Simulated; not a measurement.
input.yaml

```yaml
crystal:
  lattice:
    - [-1.7143333151, 1.7142725739, 1.176744709]
    - [1.7142725739, -1.7143333151, 1.176744709]
    - [3.0654336012, 3.0654336012, -1.1768559567]
  atoms:
    - { symbol: V, position: [0.9999495862, 5.04138e-05, 0.0] }
    - { symbol: V, position: [0.7500504138, 0.2499495862, 0.5] }
hamiltonian:
  xc: r2scan
  pseudopotentials:
    kind: paw
    paw:
      V: "pseudopotentials/V.paw"
basis:
  ecutwfc: 500
  fft_grid_basis: typed
kpoints:
  mp_grid: { grid: [17, 17, 8], shift: [0, 0, 0] }
magnetization:
  spin_polarized: false
scf:
  occupations: { method: fermi_dirac, width: 0.1 }
  lower_state_search: "off"
output:
  stress: true
```

and its output:

```
Engine: dft, x86_64-unknown-linux-gnu
Pseudopotentials: kind: paw
Pseudopotential: V, paw, valence charge 13, recommended cutoff 500 eV (meta_gga) 
Functional definition: r2SCAN
  parameter k0 = 0.174
  parameter k1 = 0.065
  parameter a1 = 4.9479
  exchange = r2scan_x(k0 = k0, k1 = k1, a1 = a1)
  correlation = r2scan_c
Crystal: 2 atoms, lattice volume = 24.735 Å³
Basis set: ecut = 500 eV, 619 PW (Γ), exchange–correlation on 80×80×144 points (64 copies of the dense FFT grid, shifted against one another)
Bands: 17, of which v1, the nominal top of the filled ones, is band 13 counted from 1 (12 counted from 0)
Symmetry: 4 space group operations
Space group: C2/c (ITA 15), of the structure as read, at distance tolerance 2.9e-5 Å
k-points: 621 of 2312
Non-local potential: V, projectors of the file, l = 0: 3, l = 1: 2, l = 2: 3, l = 3: 1
PAW form: soft (Blöchl's): semilocal exchange-correlation on the pseudo side does not see the compensation charge
PAW frozen core: V, regenerated for the run's functional (the file was generated under x = pbe(κ = 0.804, μ = 0.2195149727645171), c = pbe(β = 0.06672455060314922))
PAW one-centre angular grid: V, 590 points (default); XC on 160 Gauss nodes
Initial density: superposition of atomic densities (neutral atoms: chi_scale 0, normalization atom), corrected by the library's trained network
Initial wavefunctions: pseudopotential atomic-orbital guess
Functional: x = r2scan, c = r2scan; τ floored in thin density (d = 2e-4 eV/Å³)
SCF iter   1: F=-5833.839081 eV  HF=-5833.780871 eV  |F-HF|=5.82e-2  |Δ(HF+E_count)|=         —  Δρ=1.47e-2  dr2=3.33e-2  dr2_τ=6.18e-2  ethr=1.77e-3  ⟨swp⟩=4.0  Hψ=41501  notcnv=0
SCF iter   2: F=-5833.865516 eV  HF=-5833.863760 eV  |F-HF|=1.76e-3  |Δ(HF+E_count)|=   8.29e-2  Δρ=4.60e-3  dr2=1.98e-3  dr2_τ=3.23e-4  ethr=1.28e-4  ⟨swp⟩=2.0  Hψ=26761  notcnv=0
SCF iter   3: F=-5833.866106 eV  HF=-5833.865517 eV  |F-HF|=5.89e-4  |Δ(HF+E_count)|=   1.76e-3  Δρ=2.00e-3  dr2=2.62e-4  dr2_τ=7.63e-5  ethr=7.61e-6  ⟨swp⟩=2.2  Hψ=17388  notcnv=0
SCF iter   4: F=-5833.866166 eV  HF=-5833.866150 eV  |F-HF|=1.62e-5  |Δ(HF+E_count)|=   6.33e-4  Δρ=4.00e-4  dr2=1.21e-5  dr2_τ=1.82e-6  ethr=1.01e-6  ⟨swp⟩=2.7  Hψ=21623  notcnv=0
SCF iter   5: F=-5833.866173 eV  HF=-5833.866173 eV  |F-HF|=1.61e-7  |Δ(HF+E_count)|=   2.37e-5  Δρ=4.57e-5  dr2=2.66e-7  dr2_τ=1.90e-8  ethr=4.64e-8  ⟨swp⟩=2.7  Hψ=18917  notcnv=0
SCF iter   6: F=-5833.866173 eV  HF=-5833.866173 eV  |F-HF|=2.48e-9  |Δ(HF+E_count)|=   2.15e-7  Δρ=9.17e-6  dr2=7.73e-9  dr2_τ=1.51e-9  ethr=3.85e-10  ⟨swp⟩=4.0  Hψ=32417  notcnv=0
SCF 1 converged in 6 iterations: F = -5833.866173 eV  dr2 = 7.73e-9
SCF converged after 6 iterations
Free energy (F): -5833.866173 eV
Harris-Foulkes:  -5833.866173 eV  (|F-HF|=2.48e-9)
Internal energy: -5833.792383 eV  (E = F + TS)
E sigma→0 (E₀):  -5833.829278 eV
Entropy (-TS):   -0.073791 eV (-36.895 meV/atom)
Fermi energy:    18.370846 eV
--- Per-component energies (eV) ---
  E_band       = -274.048994
  E_kinetic    = 678.804428
  E_local      = -1677.358992  (includes V_loc(G=0)·N_el)
  E_nonlocal   = -89.602267
  E_hartree    = 786.448792
  E_xc         = -255.011693
  E_vxc        = -371.406613  (∫ρ·V_xc dr)
  E_paw        = -2244.357398  (= ΣΔE_a)
  E_vpaw       = -412.273533  (= ΣTr[D̂ρ^β])
  E_aug_tail   = 0.000359  (compensation charges beyond the density's cutoff)
  E_vtau       = 24.888580  (kinetic-family band-sum trace: ∫τ·v_τ [+ j·A + Jᵃ·Aᵃ] dr)
  E_ewald      = -3032.184050
  E_core_change = -0.531562  (= ΣΔE_core)
  E_smearing   = -0.073791  (= −TS)
  E_closure    = 0.000000  (closes the sum)
  Σ components = -5833.866173   (vs F -5833.866173, Δ=0.00e0)
--- Stress (GPa, compression-positive) ---
       18.211951      -0.146195       0.008080
       -0.146195      18.211951       0.008080
        0.008079       0.008079      18.129114
  P = ⅓ Tr σ = 18.1843 GPa (181.843 kbar)
```

Command:

```sh
dft run input.yaml --threads 1 --pin off --max-ram 3584MiB --backend cpu --events-out ev --progress --plain --runs-dir out
```

On 1 thread of Intel(R) Xeon(R) Platinum 8259CL CPU @ 2.50GHz (Skylake/Cascade Lake) (shared host) this took about 38 s of wall time and 38 s of CPU time.
